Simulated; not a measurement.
This is a single-point calculation with the program on Mg2Sn in the antifluorite structure; the level of theory is r2SCAN+SOC. The cell was relaxed with r2SCAN and then strained (uniaxial +4.0 % along z, other directions held), with the atoms relaxed again with r2SCAN; k points keep the names of the unstrained zone.

input.yaml:
```yaml
crystal:
  lattice:
    - [0.0, 3.3799352821, 3.5151326934]
    - [3.3799352821, 0.0, 3.5151326934]
    - [3.3799352821, 3.3799352821, 0.0]
  atoms:
    - { symbol: Sn, position: [0.0, 0.0, 0.0] }
    - { symbol: Mg, position: [0.25, 0.25, 0.25] }
    - { symbol: Mg, position: [0.75, 0.75, 0.75] }
kpoints:
  mp_grid: { grid: [6, 6, 6] }
  band_path:
    path:
      - [0.0, 0.0, 0.0]
      - [0.5, 0.0, 0.5]
      - [0.625, 0.25, 0.625]
      - [0.375, 0.375, 0.75]
      - [0.5, 0.5, 0.5]
      - [0.5, 0.25, 0.75]
      - [0.0, 0.5, 0.5]
    npoints: 1
hamiltonian:
  xc: r2scan
scf:
  occupations: { method: fermi_dirac, width: 0.02 }
  n_extra_bands: 8
magnetization:
  noncollinear: true
  spin_orbit: true
output:
  forces: true
  stress: true
  eigenvalues: true
  write_density: true
  write_potential: true
  elf: true
  volumetric_format: npy
```

It took 7 s on 1 × NVIDIA H100 80GB HBM3 with 2 threads of AMD EPYC 7R13 Processor (Zen 3), on a shared host, load about 0.8 per core; peak host memory 1.3 GiB.

Problem. What will the output look like, and what does it show?

Solution. The log, with set-up remarks and timings taken out:
```
scf.n_extra_bands = 8 over 34 filled bands (N_el = 34.0): the run solves 42 bands
Functional definition: r2SCAN
Crystal: 3 atoms, lattice volume = 80.313 Å³
Basis set: ecut = 500 eV, 2045 PW (Γ)
Symmetry: 16 space group operations + 16 with time reversal
Magnetic group: BNS 139.532 (UNI 1192)
k-points: 30 of 216
SCF iter   1: HF=-9881.633913 eV  Δρ=3.01e-2  dr2=5.22e-1
SCF iter   2: HF=-9881.713168 eV  Δρ=1.94e-2  dr2=2.18e-1
SCF iter   3: HF=-9881.822349 eV  Δρ=3.97e-3  dr2=8.41e-3
SCF iter   4: HF=-9881.831073 eV  Δρ=5.95e-4  dr2=1.42e-4
SCF iter   5: HF=-9881.830967 eV  Δρ=6.03e-5  dr2=1.70e-6
SCF iter   6: HF=-9881.831192 eV  Δρ=7.69e-6  dr2=3.92e-8
SCF iter   7: HF=-9881.831192 eV  Δρ=1.29e-6  dr2=1.79e-9
SCF 1 converged in 7 iterations: F = -9881.831192 eV  dr2 = 1.79e-9
NSCF: frozen V_eff on 7 k-points
Magnetization: |M| = 0.0000 μB,  M = (+0.0000, +0.0000, +0.0000) μB
Free energy (F): -9881.831192 eV
Internal energy: -9881.831067 eV  (E = F + TS)
E sigma→0 (E₀):  -9881.831130 eV
Entropy (-TS):   -0.000125 eV (-0.042 meV/atom)
Fermi energy:    6.631277 eV
--- Stress (GPa, compression-positive) ---
       -0.914104       0.000000       0.000000
        0.000000      -0.914104       0.000000
        0.000000       0.000000      -3.127229
  P = ⅓ Tr σ = -1.6518 GPa (-16.518 kbar)
--- Band table (eV; the first three rows and the last of 30) ---
  k-point 0: bands = […, -2.7299, -2.7299, 6.2262, 6.2262, 6.6776, 6.6776, 6.7854, 6.7854, 8.3361, 8.3361, 8.8386, 8.8386, 8.8429, 8.8429, …]
  k-point 1: bands = […, -2.5028, -2.5028, 4.7303, 4.7303, 6.1099, 6.1099, 6.4271, 6.4271, 8.2173, 8.2173, 9.3075, 9.3075, 9.4027, 9.4027, …]
  k-point 2: bands = […, -1.9061, -1.9061, 2.6998, 2.6998, 5.6863, 5.6863, 6.0393, 6.0393, 7.6883, 7.6883, 9.2161, 9.2161, 9.3543, 9.3543, …]
  k-point 29: bands = […, -1.0055, -1.0055, 1.7753, 1.7753, 4.4745, 4.4745, 4.6592, 4.6592, 6.9680, 6.9680, 7.1510, 7.1510, 14.1702, 14.1702, …]
```
The trailing digits, and the zero of the energies, depend on the potentials and thresholds.

The rows of the band table are 0: (0, 0, 0) = Γ, 1: (0, 0, 1/6), 2: (0, 0, 1/3), 29: (-1/2, -1/2, 0) = X.

bands.tsv, columns around the gap (it counts bands from 0):
```tsv
# k_distance	band_24	band_25	band_26	band_27	band_28	band_29	band_30	band_31	band_32	band_33	band_34	band_35	band_36	band_37	band_38	band_39	band_40	band_41
# fermi_ev = 6.631277
# [0, 0, 0] at k_distance = 0.000000
# [0.5, 0, 0.5] at k_distance = 0.929483
# [0.625, 0.25, 0.625] at k_distance = 1.251847
# [0.375, 0.375, 0.75] at k_distance = 1.817447
# [0.5, 0.5, 0.5] at k_distance = 2.372138
# [0.5, 0.25, 0.75] at k_distance = 3.016867
# [0, 0.5, 0.5] at k_distance = 4.056061
# levels_relative_to = fermi_ev
0.000	-21.096	-21.096	-9.361	-9.361	-0.405	-0.405	0.046	0.046	0.154	0.154	1.705	1.705	2.207	2.207	2.212	2.212	2.450	2.450
0.929	-21.094	-21.094	-7.541	-7.541	-4.575	-4.575	-2.362	-2.362	-2.159	-2.159	-0.061	-0.061	0.331	0.331	7.099	7.099	7.664	7.664
1.252	-21.094	-21.094	-7.586	-7.586	-4.167	-4.167	-3.624	-3.624	-1.932	-1.932	0.510	0.510	2.695	2.695	5.370	5.370	5.461	5.461
1.817	-21.094	-21.094	-7.635	-7.635	-4.430	-4.430	-3.541	-3.541	-1.725	-1.725	0.809	0.809	3.101	3.101	5.569	5.569	5.771	5.771
2.372	-21.094	-21.094	-8.086	-8.086	-4.886	-4.886	-1.106	-1.106	-0.732	-0.732	0.869	0.869	2.361	2.361	2.501	2.501	4.416	4.416
3.017	-21.094	-21.094	-7.555	-7.555	-4.026	-4.026	-3.717	-3.717	-2.724	-2.724	2.934	2.934	3.159	3.159	3.523	3.523	3.746	3.746
4.056	-21.094	-21.094	-7.541	-7.541	-4.575	-4.575	-2.362	-2.362	-2.159	-2.159	-0.061	-0.061	0.331	0.331	7.099	7.099	7.664	7.664
```
In order the rows are Γ, X, U, K, L, W, X.

Planar averages along the third cell vector, from rho_z.tsv and v_z.tsv (valence density with its augmentation; electrostatic potential energy of an electron, of which only differences have a meaning):
```csv
z (Å),ρ (e/Å³),v_es (eV)
0.00,0.708,4.96
0.27,0.600,4.31
0.40,0.503,3.57
0.66,0.415,1.80
0.80,0.480,1.13
1.06,0.710,0.91
1.19,0.744,1.36
1.46,0.519,2.91
1.59,0.343,3.88
1.86,0.120,5.75
1.99,0.083,6.40
2.26,0.065,7.02
2.39,0.063,7.08
2.66,0.070,6.82
2.79,0.083,6.40
3.05,0.203,4.88
3.19,0.343,3.88
3.45,0.673,2.05
3.58,0.744,1.36
3.85,0.599,0.82
3.98,0.480,1.13
4.25,0.428,2.67
4.38,0.503,3.57
4.65,0.678,4.79
```

With r2SCAN+SOC the bands overlap by 0.22 eV (counted from 1, band 34 peaks at Γ and band 35 bottoms out at X): no gap. The gap is the least over the mesh and the extra points. The mean pressure at these positions is -1.65 GPa, compression counted positive.

The values are computed, non-magnetic, and not measurements.

Overlapping bands make a metal at that level, for which these meshes are coarse; small forces, stresses and energy differences are uncertain. A small overlap in a semilocal functional can be an artefact that a hybrid or GW lifts.
